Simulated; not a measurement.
Theory: DFT PBE, scalar-relativistic, plane waves, PAW. Settings: cutoff 420 eV, Γ-centred meshes spaced at most about 0.3 Å⁻¹, and about 0.25 Å⁻¹ or finer for metals (2π included), Gaussian smearing. No spin polarisation.

These are static total energies at zero pressure.

Compare these two cells of Si2P3, each relaxed at this level.

A.

Space group R3m:H (No. 160). a = 3.572 Å, b = 3.572 Å, c = 22.849 Å, α = 90.00°, β = 90.00°, γ = 120.00°
```
atom  site  symmetry       x       y       z
  Si    3a        3m  0.3333  0.6667  0.1396
  Si    3a        3m  0.0000  0.0000  0.2917
   P    3a        3m  0.3333  0.6667  0.2375
   P    3a        3m  0.6667  0.3333  0.0936
   P    3a        3m  0.0000  0.0000  0.0144
```

B.

Space group Imm2 (No. 44). a = 3.454 Å, b = 10.904 Å, c = 5.361 Å, α = 90.00°, β = 90.00°, γ = 90.00°
```csv
atom,site,symmetry,x,y,z
Si,4d,m..,0.5000,0.3337,0.5073
P,4d,m..,0.5000,0.1565,0.7375
P,2a,mm2,0.0000,0.0000,0.2602
```

Problem. Which is lower in energy, and by how much?

Solution. B is lower, by 33 meV/atom. A has space group R3m (No. 160), 16.8 Å³/atom and no gap on its mesh; B has space group Imm2 (No. 44), 20.2 Å³/atom and no gap. Counting P atoms around Si (those within 1.25 times the shortest such distance or 1.15 times the sum of covalent radii; a slash parts the counts of unlike sites), A has Si 4/6 and B has Si 4. In A, Si on its first site has 4 P at 2.24–2.31 Å; Si on its second site is surrounded by 6 P at 2.40–2.43 Å; P on its first site is surrounded by 1 Si at 2.24 Å and 3 Si at 2.40 Å; 2 more sites not described. In B, around Si lie 4 P at 2.26–2.29 Å; P on a site of symmetry m has 3 Si at 2.26–2.29 Å; P on a site of symmetry mm2 has 2 Si at 2.26 Å. Both come from invented guesses. The lowest form computed isn't among them: it has space group P-3m1 (No. 164), 24.2 Å³/atom and lies 106 meV/atom below the best shown.

No dispersion correction is applied, so the spacing and binding between layers, chains or molecules are poorly described (R3m), and this can change margins and order among such cells. In R3m, Imm2 an odd number of electrons in the primitive cell allows no gap without spin; a larger cell or a magnetic state could open one. Cells relaxed within their symmetry can be saddle points. Some structure types and database cells were kept out of the candidates from the start, so a known form may be missing.
